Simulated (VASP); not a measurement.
A run of VASP 6.6.1 is set up as follows.

The input INCAR:

```
SYSTEM = Cs2SnBr6
ALGO = Normal
EDIFF = 1E-7
ENCUT = 520
GGA = PE
ISIF = 2
ISMEAR = -1
LASPH = .TRUE.
LCHARG = .FALSE.
LREAL = .FALSE.
LWAVE = .FALSE.
NBANDS = 47
NELECT = 75.0
NELM = 60
PREC = Accurate
SIGMA = 0.1
```

The input KPOINTS:

```
k-points
0
G
  3 3 3
  0 0 0
```

POSCAR

```
Cs2SnBr6
1.0
    0.0000000000      5.2979010000      5.2979010000
    5.2979010000      0.0000000000      5.2979010000
    5.2979010000      5.2979010000      0.0000000000
Sn Cs Br
1 2 6
Direct
    0.0000000000      0.0000000000      0.0000000000
    0.2500000000      0.2500000000      0.2500000000
    0.7500000000      0.7500000000      0.7500000000
    0.7600000000      0.2400000000      0.2400000000
    0.2400000000      0.7600000000      0.2400000000
    0.2400000000      0.7600000000      0.7600000000
    0.7600000000      0.2400000000      0.7600000000
    0.2400000000      0.2400000000      0.7600000000
    0.7600000000      0.7600000000      0.2400000000
```

Potentials or basis: VASP PAW PBE potentials, release 64 (Sn_d, Cs_sv, Br).

The run is started by

```bash
$ cat potpaw_PBE.64/Sn_d/POTCAR potpaw_PBE.64/Cs_sv/POTCAR potpaw_PBE.64/Br/POTCAR > POTCAR
$ mpirun -np 1 vasp_std > vasp.out
```

Q: What does it give for the band gap on the k mesh?

A: None (metal or under the smearing width).

Q: Predict the largest force.

A: 2.204 eV/Å.

Forces on the atoms (eV/Å):
```
Sn   0.000  0.000  0.000
Cs   0.000  0.000  0.000
Cs   0.000  0.000  0.000
Br   2.204  0.000  0.000
Br   0.000  2.204  0.000
Br  -2.204  0.000  0.000
Br   0.000 -2.204  0.000
Br   0.000  0.000  2.204
Br   0.000  0.000 -2.204
```

Caveat: the cell carries a net charge on a neutralising background, which shifts energy and pressure; the cell is charged against a uniform background, so pressure and absolute levels hang on convention; an odd number of electrons without spin polarisation forces a metal; a magnetic or distorted state may lie lower. The run has no spin-orbit coupling, so splittings on Cs are missing.

The PBE single point behind this (9 atoms in its input) needed 80 s of wall time on one MPI rank of Intel Xeon 6975P-C (Granite Rapids). The host was shared with other jobs, which can slow a run.
